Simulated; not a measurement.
Level of theory: DFT PBE, scalar-relativistic, plane waves, PAW. Several structures of Mg₄CdS₃ were relaxed, and the powder pattern of one of them was computed from 10° to 70° in 2θ (λ = 1.5406 Å; lines under 1 % are left out).

Cu Kα1 powder pattern (kinematic, no thermal factors).
| 2θ (°) | relative intensity |
| --- | --- |
| 12.45 | 26 |
| 18.72 | 26 |
| 24.64 | 7 |
| 24.66 | 7 |
| 25.05 | 48 |
| 25.44 | 16 |
| 25.46 | 28 |
| 27.70 | 28 |
| 27.72 | 16 |
| 31.13 | 15 |
| 31.14 | 14 |
| 31.46 | 16 |
| 35.14 | 6 |
| 35.43 | 18 |
| 35.44 | 14 |
| 35.72 | 100 |
| 37.42 | 15 |
| 37.97 | 2 |
| 40.11 | 25 |
| 40.37 | 13 |
| 40.38 | 20 |
| 43.65 | 19 |
| 44.61 | 3 |
| 45.79 | 9 |
| 45.81 | 10 |
| 47.88 | 13 |
| 50.52 | 15 |
| 50.57 | 15 |
| 50.96 | 3 |
| 51.00 | 3 |
| 51.42 | 4 |
| 51.63 | 6 |
| 51.64 | 1 |
| 52.25 | 1 |
| 52.29 | 1 |
| 52.70 | 10 |
| 54.35 | 3 |
| 54.39 | 3 |
| 57.01 | 2 |
| 57.04 | 2 |
| 57.20 | 9 |
| 57.24 | 9 |
| 57.41 | 5 |
| 57.44 | 3 |
| 57.82 | 3 |
| 57.83 | 4 |
| 58.02 | 12 |
| 58.42 | 2 |
| 58.60 | 4 |
| 58.63 | 6 |
| 60.55 | 4 |
| 60.58 | 4 |
| 60.74 | 4 |
| 60.78 | 4 |
| 63.23 | 5 |
| 63.26 | 6 |
| 63.81 | 6 |
| 64.37 | 3 |
| 64.38 | 3 |
| 65.67 | 2 |
| 66.58 | 9 |
| 66.61 | 6 |
| 69.66 | 2 |
| 69.69 | 2 |

Task: Which structure gives it?
A.

Space group Cmmm (No. 65). a = 7.803 Å, b = 11.059 Å, c = 3.684 Å, α = 90.00°, β = 90.00°, γ = 90.00°
```
atom  site  symmetry       x       y       z
  Mg    4i       m2m  0.5000  0.2379  0.0000
  Mg    4h       2mm  0.2702  0.0000  0.5000
  Cd    2a       mmm  0.0000  0.0000  0.0000
   S    2b       mmm  0.5000  0.0000  0.0000
   S    4f     ..2/m  0.2500  0.7500  0.5000
```

B.

Space group P-3m1 (No. 164). a = 3.629 Å, b = 3.629 Å, c = 13.911 Å, α = 90.00°, β = 90.00°, γ = 120.00°
```
atom  site  symmetry       x       y       z
  Mg    2d       3m. 0.3333  0.6667  0.6091
  Mg    2d       3m. 0.6667  0.3333  0.1665
  Cd    1a      -3m. 0.0000  0.0000  0.0000
   S    2d       3m. 0.6667  0.3333  0.7213
   S    1b      -3m. 0.0000  0.0000  0.5000
```

C.

Space group Pmm2 (No. 25). a = 3.607 Å, b = 3.610 Å, c = 14.206 Å, α = 90.00°, β = 90.00°, γ = 90.00°
| atom | site | symmetry | x | y | z |
| --- | --- | --- | --- | --- | --- |
| Mg | 1a | mm2 | 0.0000 | 0.0000 | 0.6691 |
| Mg | 1c | mm2 | 0.5000 | 0.0000 | 0.1555 |
| Mg | 1d | mm2 | 0.5000 | 0.5000 | 0.8243 |
| Mg | 1b | mm2 | 0.0000 | 0.5000 | 0.3173 |
| Cd | 1a | mm2 | 0.0000 | 0.0000 | 0.9134 |
| S | 1c | mm2 | 0.5000 | 0.0000 | 0.3378 |
| S | 1d | mm2 | 0.5000 | 0.5000 | 0.6455 |
| S | 1b | mm2 | 0.0000 | 0.5000 | 0.1373 |

Result: C. Its strongest line, at 2θ = 35.72°, has d = λ/(2 sin θ) = 2.511 Å and is the (1 1 1) reflection of the conventional Pmm2 cell with a = 3.607 Å, b = 3.610 Å, c = 14.206 Å. The others have their strongest lines at 33.4° (A); 31.2° (B).

The cells needn't be stable.
